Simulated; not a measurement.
AlGaP2, ordered on the zincblende lattice (R3m) with 4 atoms a cell (r2SCAN geometry), in the program:

Space group R3m:H (No. 160). a = 3.865 Å, b = 3.865 Å, c = 18.934 Å, α = 90.00°, β = 90.00°, γ = 120.00°
```csv
atom,site,symmetry,x,y,z
Al,3a,3m,0.6667,0.3333,0.3331
Ga,3a,3m,0.3333,0.6667,0.1668
P,3a,3m,0.3333,0.6667,0.2918
P,3a,3m,0.0000,0.0000,0.1250
```

G0W0@PBE with 307 empty bands, a screening cutoff of 140 eV and a 4×4×4 mesh (PAW, contour deformation) gives 2.199 eV over the mesh points, from a PBE gap of 1.578 eV; it sums over 320 bands with 325 plane waves in the screening and a wave cutoff of 420 eV. G0W0 here is at a finite number of bands, screening cutoff and k mesh, not at the basis limit. Simulation only: spin-unpolarised, and no claim that this is the phase found in nature.

Problem. Estimate the gap with starting point HSE06.

Solution. 2.511 eV (+0.312 eV), from a Kohn-Sham gap of 2.267 eV.

Problem. Estimate the gap with frequency model Godby-Needs pole.

Solution. 2.154 eV (-0.045 eV), from a Kohn-Sham gap of 1.578 eV.

Problem. Estimate the gap with mesh 6×6×6, empty bands 132, screening cutoff 80 eV.

Solution. 2.104 eV (-0.095 eV), from a Kohn-Sham gap of 1.589 eV.

With a shallow d shell on the cation, G0W0 converges slowly in bands and cutoff, so these values are in doubt.

Timing: 4 timed runs behind this (inputs of 4 atoms) took 4.1 to 8.5 min of wall time each, on 2 threads of Arm Neoverse V1. Launch command: `dft run input.yaml --threads 2 --pin off --max-ram 3686MiB --backend cpu --events-out ev --progress --plain --runs-dir out`. The hosts were shared, so the times are rough. The program was a development build.
